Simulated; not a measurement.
Relaxing TeW3

These are results of an electronic-structure code, DFT PBE, scalar-relativistic, plane waves, PAW, not measurements. Cutoff 420 eV, Γ-centred k mesh, Gaussian smearing, no spin polarisation in the final step.

The start puts TeW3 on the TiAl3 (D0_22) structure type (I4/mmm, No. 139), with Te in place of Ti, W in place of Al, at a guessed volume.

```
CELL_PARAMETERS angstrom
-2.08752 2.08752 4.66302
2.08752 -2.08752 4.66302
2.08752 2.08752 -4.66302
ATOMIC_POSITIONS crystal
Te 0.00000 0.00000 0.00000
W 0.50000 0.50000 0.00000
W 0.25000 0.75000 0.50000
W 0.75000 0.25000 0.50000
```

Cell and atoms relax at zero pressure; the relaxation can't lower the symmetry of the start. After a coarse first stage the cell is made exact in the group found at 0.06 Å.

Energies over the elements count from the elements' standard structures at the same level, with no empirical corrections.

(1) Describe the relaxed structure.

(2) What are its volume, energy, density and gap?

Answers

(1) It keeps I4/mmm (No. 139). The result has the TiAl3 (D0_22) structure. Conventional cell: a = 3.925 Å, c = 8.954 Å. Te has 4 W at 2.78 Å and 8 W at 2.98 Å; around W on Wyckoff site b (1 atom of the primitive cell) lie 4 Te at 2.78 Å and 8 W at 2.98 Å; W on Wyckoff site d (2 atoms of the primitive cell) is coordinated by 4 W at 2.78 Å, 4 Te at 2.98 Å and 4 W at 2.98 Å.

```xyz
4
Lattice="-1.9624 1.9624 4.4772 1.9624 -1.9624 4.4772 1.9624 1.9624 -4.4772" Properties=species:S:1:pos:R:3 pbc="T T T"
Te    0.0000    0.0000    0.0000
W     0.0000    0.0000    4.4772
W     1.9624    0.0000    2.2386
W     0.0000    1.9624    2.2386
```

(2) The volume per atom is 17.24 Å³, the density is 16.35 g/cm³ and the energy over the elements is 0.88 eV/atom. The gap on the 16×16×16 mesh is 0 eV (a metal).

The final run used a 16×16×16 mesh on its 4-atom cell and 0.10 eV smearing. The k mesh leaves about 4 meV/atom of noise in metals. Spin–orbit coupling is left out. Symmetry constrained the relaxation, so the result can be a saddle point. The steps took of the order of 3 core-minutes in all.

Hardware used for the timed run behind this: one thread of Intel Xeon 6975P-C (Granite Rapids). The host was shared with other jobs. The program was a development build.
